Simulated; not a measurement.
Theory: DFT PBE, scalar-relativistic, plane waves, PAW. Settings: cutoff 420 eV, Γ-centred meshes spaced at most about 0.3 Å⁻¹, and about 0.25 Å⁻¹ or finer for metals (2π included), Gaussian smearing. No spin polarisation.

All energies are static (0 K, no zero-point motion).

Two forms of ScSb2P3 were relaxed alike.

A.

Space group P4/mmm (No. 123). a = 3.506 Å, b = 3.506 Å, c = 10.971 Å, α = 90.00°, β = 90.00°, γ = 90.00°
```
atom  site  symmetry       x       y       z
  Sc    1a     4/mmm  0.0000  0.0000  0.0000
  Sb    2h       4mm  0.5000  0.5000  0.2493
   P    2e      mmm.  0.0000  0.5000  0.5000
   P    1c     4/mmm  0.5000  0.5000  0.0000
```

B.

Space group P6mm (No. 183). a = 5.209 Å, b = 5.209 Å, c = 5.523 Å, α = 90.00°, β = 90.00°, γ = 120.00°
```tsv
atom	site	symmetry	x	y	z
Sc	1a	6mm	0.0000	0.0000	0.1782
Sb	2b	3m.	0.6667	0.3333	0.5065
P	3c	2mm	0.0000	0.5000	0.9929
```

Question: Which is lower in energy, and by how much?

Answer: A is lower, by 152 meV/atom. A has space group P4/mmm (No. 123), 22.5 Å³/atom and no gap on its mesh; B has space group P6mm (No. 183), 21.6 Å³/atom and no gap. Counting P atoms around Sb and Sc (those within 1.25 times the shortest such distance or 1.15 times the sum of covalent radii; a plus sign parts nearer from farther groups; the shortest distance is added where it is long for a bond), A has Sc 4, Sb 1+4 and B has Sc 6, Sb 6 from 3.1 Å. B holds Sb–Sb nets (shortest 3.01 Å); in A the shortest Sb–Sb distance is 3.51 Å. The lower one is the more open, so pressure narrows the difference. In A, Sc is surrounded by 4 P at 2.48 Å; around Sb lie 1 P at 2.74 Å and 4 P at 3.26 Å; P on a site of symmetry mmm has 4 P at 2.48 Å; 1 more site not described. In B, Sc is surrounded by 6 P at 2.80 Å and 6 Sb at 3.51 Å; around Sb lie 3 Sb at 3.01 Å, 6 P at 3.08–3.21 Å and 3 Sc at 3.51 Å; P is surrounded by 4 P at 2.60 Å, 2 Sc at 2.80 Å and 4 Sb at 3.08–3.21 Å. Both come from invented guesses.

These runs have no spin–orbit coupling, which can matter for Sb. Cells relaxed within their symmetry can be saddle points.
